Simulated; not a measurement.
**Calculated ¹⁷O NMR of the central transition for H4OF2 under strain**

Cell: an entry of the Crystallography Open Database (COD), relaxed with PBE at fixed cell and then changed (z stretched by 4 %, ions relaxed).

```
CELL_PARAMETERS angstrom
3.47100 0.00000 0.00000
0.00000 6.00900 0.00000
-1.34625 0.00000 11.74162
ATOMIC_POSITIONS crystal
H 0.09584 0.33821 0.38849
H 0.90416 0.83821 0.11151
H 0.90416 0.66179 0.61151
H 0.09584 0.16179 0.88849
H 0.27246 0.29929 0.06091
H 0.72754 0.79929 0.43909
H 0.72754 0.70071 0.93909
H 0.27246 0.20071 0.56091
H 0.33385 0.38056 0.19954
H 0.66615 0.88056 0.30046
H 0.66615 0.61944 0.80046
H 0.33385 0.11944 0.69954
H 0.59032 0.16712 0.15579
H 0.40968 0.66712 0.34421
H 0.40968 0.83288 0.84421
H 0.59032 0.33288 0.65579
O 0.46220 0.31830 0.13195
O 0.53780 0.81830 0.36805
O 0.53780 0.68170 0.86805
O 0.46220 0.18170 0.63195
F 0.20860 0.46752 0.30555
F 0.79140 0.96752 0.19445
F 0.79140 0.53248 0.69445
F 0.20860 0.03248 0.80555
F 0.99592 0.24571 0.45145
F 0.00408 0.74571 0.04855
F 0.00408 0.75429 0.54855
F 0.99592 0.25429 0.95145
```

Sites (sets of like atoms) are named by element and the number of their first atom in this list.

All values are calculated (DFT, PBE, plane waves and PAW, scalar-relativistic, 420 eV cutoff, Γ-centred 6×4×2 k-points, Fermi–Dirac smearing 0.02 eV), not measured.

¹⁷O has I = 5/2 and Q = -25.58 mb (Pyykkö 2018); at 16.4 T its Larmor frequency is ν₀ = 94.7 MHz. Only the quadrupole interaction is simulated: positions count from each site's isotropic chemical shift, and J coupling is left out, as are shift anisotropy and dipolar coupling, which fast spinning averages.

Simulated pattern of one O site (fast magic-angle spinning, Gaussian broadening 0.3 kHz):

```csv
offset (kHz),height
-10.87,0
-10.54,1
-10.21,6
-9.88,6
-9.54,6
-9.21,6
-8.88,7
-8.55,7
-8.21,7
-7.88,7
-7.55,8
-7.22,8
-6.89,28
-6.55,61
-6.22,84
-5.89,65
-5.56,53
-5.22,48
-4.89,46
-4.56,44
-4.23,44
-3.89,45
-3.56,46
-3.23,48
-2.90,52
-2.56,59
-2.23,74
-1.90,100
-1.57,80
-1.23,48
-0.90,4
-0.57,0
```

(1) Which |C_Q| and η does the pattern imply?

## Answers

(1) The pattern spans 9.29 kHz before broadening and its centre of gravity is at -4.18 kHz, which fixes P_Q; the places of the horns and steps fix η. That gives P_Q = 8.12 MHz, |C_Q| = 8.10 MHz and η = 0.13. The sign of C_Q can't be read from the pattern.

At O V_zz stands upright on the plane through its three neighbours (within 2°).

The run behind this (28 atoms in its input) took 2.4 min (wall time) on one thread of Arm Neoverse V1. Launch command: `dft run input.yaml --threads 1 --pin off --max-ram 3072MiB --backend cpu --events-out ev --progress --plain --runs-dir out`. The host was shared with other jobs. The program was a development build.
